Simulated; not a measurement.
Theory: DFT PBE, scalar-relativistic, plane waves, PAW. All cells share a 420 eV cutoff and Γ-centred k meshes spaced at most about 0.3 Å⁻¹ (about 0.25 or finer for metals, 2π included). No spin polarisation.

All energies are static (0 K, no zero-point motion).

Two relaxed structures of ScNb₂O₃:

A.

```
CELL_PARAMETERS angstrom
3.10624 -2.53949 0.00000
3.10624 2.53949 0.00000
-0.71260 0.00000 10.12676
ATOMIC_POSITIONS crystal
Sc 0.57043 0.02254 0.00742
Sc 0.02254 0.57043 0.50742
Nb 0.88442 0.42096 0.78893
Nb 0.42096 0.88442 0.28893
Nb 0.47932 0.98091 0.67078
Nb 0.98091 0.47932 0.17078
O 0.34506 0.50747 0.70073
O 0.50747 0.34506 0.20073
O 0.73137 0.49867 0.97649
O 0.93821 0.12084 0.60561
O 0.12084 0.93821 0.10561
O 0.49867 0.73137 0.47649
```

B.

```
CELL_PARAMETERS angstrom
4.98759 0.00000 0.00000
-2.49380 4.31938 0.00000
0.00000 0.00000 6.60463
ATOMIC_POSITIONS crystal
Sc 0.00000 0.00000 0.25000
Sc 0.00000 0.00000 0.75000
Nb 0.33333 0.66667 0.50000
Nb 0.33333 0.66667 0.00000
Nb 0.66667 0.33333 0.00000
Nb 0.66667 0.33333 0.50000
O 0.00000 0.40883 0.25000
O 0.00000 0.59117 0.75000
O 0.40883 0.00000 0.25000
O 0.59117 0.00000 0.75000
O 0.59117 0.59117 0.25000
O 0.40883 0.40883 0.75000
```

**Question.** Which form is favoured at zero pressure, and by what margin per atom?

**Answer.** B is lower, by 24 meV/atom. A has space group Cc (No. 9), 13.3 Å³/atom and no gap on its mesh; B has space group P6_3/mcm (No. 193), 11.9 Å³/atom and no gap. Counting O atoms around Nb and Sc (those within 1.25 times the shortest such distance or 1.15 times the sum of covalent radii; a slash parts the counts of unlike sites), A has Sc 5, Nb 4/5 and B has Sc 3, Nb 6. The denser one is the lower, and pressure would at first widen the difference. In A, Sc has 5 O at 2.08–2.34 Å, 7 Nb at 2.98–3.42 Å, 2 O at 3.49–3.53 Å, 1 Nb at 3.61 Å and 1 O at 3.73 Å; Nb on its first site is surrounded by 1 O at 2.02 Å, 3 O at 2.16–2.26 Å, 3 Nb at 2.79–2.94 Å, 1 Sc at 3.05 Å, 2 Sc at 3.25–3.29 Å, 1 O at 3.50 Å, 1 Sc at 3.61 Å, 1 O at 3.62 Å and 1 O at 3.82 Å; around O on its first site lie 4 Nb at 2.08–2.26 Å and 1 Sc at 2.29 Å; 3 more sites not described. In B, around Sc lie 3 O at 2.04 Å, 3 O at 2.95 Å, 2 Sc at 3.30 Å and 12 Nb at 3.32 Å; Nb is surrounded by 6 O at 2.24 Å, 3 Nb at 2.88 Å, 2 Nb at 3.30 Å and 6 Sc at 3.32 Å; O has 1 Sc at 2.04 Å and 4 Nb at 2.24 Å. Origin: A and B, each invented, then shaken at random and relaxed again.

For metals, differences of a few meV/atom aren't resolved. A magnetic state wasn't ruled out in cells without spin, among them Cc, P6_3/mcm. Cells relaxed within their symmetry can be saddle points.
